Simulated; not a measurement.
# Sc: changes ranked by their effect on the pressure

```xyz
1
Lattice="0.0000 2.3097 2.3097 2.3097 0.0000 2.3097 2.3097 2.3097 0.0000" Properties=species:S:1:pos:R:3 pbc="T T T"
Sc    0.0000    0.0000    0.0000
```

Conventional cell: a = 4.619 Å, b = 4.619 Å, c = 4.619 Å, α = 90.00°, β = 90.00°, γ = 90.00°. Around Sc (atom 1) lie 12 Sc at 3.27 Å.

The cell was built from the fcc type and relaxed in the same program, and has space group Fm-3m; it needn't be a known or the stable phase.

Spin polarisation is left out, and whether a magnetic state lies lower isn't shown here.

These are results of DFT, PBE, all-electron LAPW, scalar-relativistic, not measurements.

The runs use a Γ-centred 13×13×13 k mesh, Fermi–Dirac smearing of 0.03 eV, basis error target 0.25 meV/atom, no spin polarisation.

In this reference run the pressure is 0.0 GPa (positive in compression). Each change below is made alone, on the same k mesh, with fractional coordinates held unless an atom is moved; x, y and z are the Cartesian axes.

Task: Order the changes by the shift of the pressure, most negative first.
A. no relativity
B. volume scaled by 1.03
C. functional lda
D. functional r2scan
E. functional pbesol
F. volume scaled by 0.97

Result: C (-4.9 GPa), E (-2.2 GPa), B (-1.4 GPa), A (0.0 GPa), D (+1.0 GPa), F (+1.6 GPa).

Timing: 7 timed runs behind this took 3.7 to 7.9 s of wall time each (median 5.6 s), on one thread (processor not recorded). The program was a development build.
